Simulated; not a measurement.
## Equilibrium volume of CdO by functional

```cif
data_structure
_symmetry_space_group_name_H-M 'P 1'
_symmetry_Int_Tables_number 1
_cell_length_a 2.9325
_cell_length_b 2.9325
_cell_length_c 2.9325
_cell_angle_alpha 90.000
_cell_angle_beta 90.000
_cell_angle_gamma 90.000
_cell_volume 25.22
loop_
_atom_site_label
_atom_site_type_symbol
_atom_site_fract_x
_atom_site_fract_y
_atom_site_fract_z
_atom_site_occupancy
Cd1 Cd 0.00000 0.00000 0.00000 1
O1 O 0.50000 0.50000 0.50000 1
```

The runs use the primitive cell with vectors (2.933, 0.000, 0.000), (0.000, 2.933, 0.000), (0.000, 0.000, 2.933) Å, to which the k mesh refers.

The cell was built from the CsCl type and relaxed in the same program, and has space group Pm-3m; it needn't be a known or the stable phase.

All-electron LAPW, scalar-relativistic.

Settings: a Γ-centred 13×13×13 k mesh, Fermi–Dirac smearing of 0.03 eV, basis error target 0.25 meV/atom, no spin polarisation.

With PBE, a Birch–Murnaghan fit over five volumes gives V0 = 12.61 Å³/atom, B0 = 128.6 GPa and B0′ = 4.88. At the listed cell (12.61 Å³/atom) the functionals give these pressures:

| functional | P (GPa) |
| --- | --- |
| PBE | -0.03 |
| LDA | -12.33 |
| PBEsol | -7.01 |
| r²SCAN | -6.21 |

Question: Taking the stiffness at this cell, B = B0 + B0′P = 128.5 GPa, to hold for all functionals, estimate each one's zero-pressure volume for this shape.

Answer: Murnaghan's form from the cell, V0 = V (1 − B0′P/B)^(−1/B0′), gives PBEsol 12.01, r²SCAN 12.07 Å³/atom, against 12.61 for PBE; in length, PBEsol -1.6 %, r²SCAN -1.4 % from PBE. Each functional's own stiffness differs, by 20 to 30 % at times, and the shifts of volume are uncertain by as much. LDA lies too far from zero pressure for this estimate.

Cost: 8 timed runs behind this (inputs of 2 atoms) needed 12 to 26 s of wall time each (median 17 s), on one thread of Arm Neoverse V1 or Arm Neoverse V2. Launch command: `dft run input.yaml --threads 1 --pin off --max-ram 2048MiB --backend cpu --events-out ev --progress --plain --runs-dir out`. The hosts were shared, so the times are rough. The program was a development build.
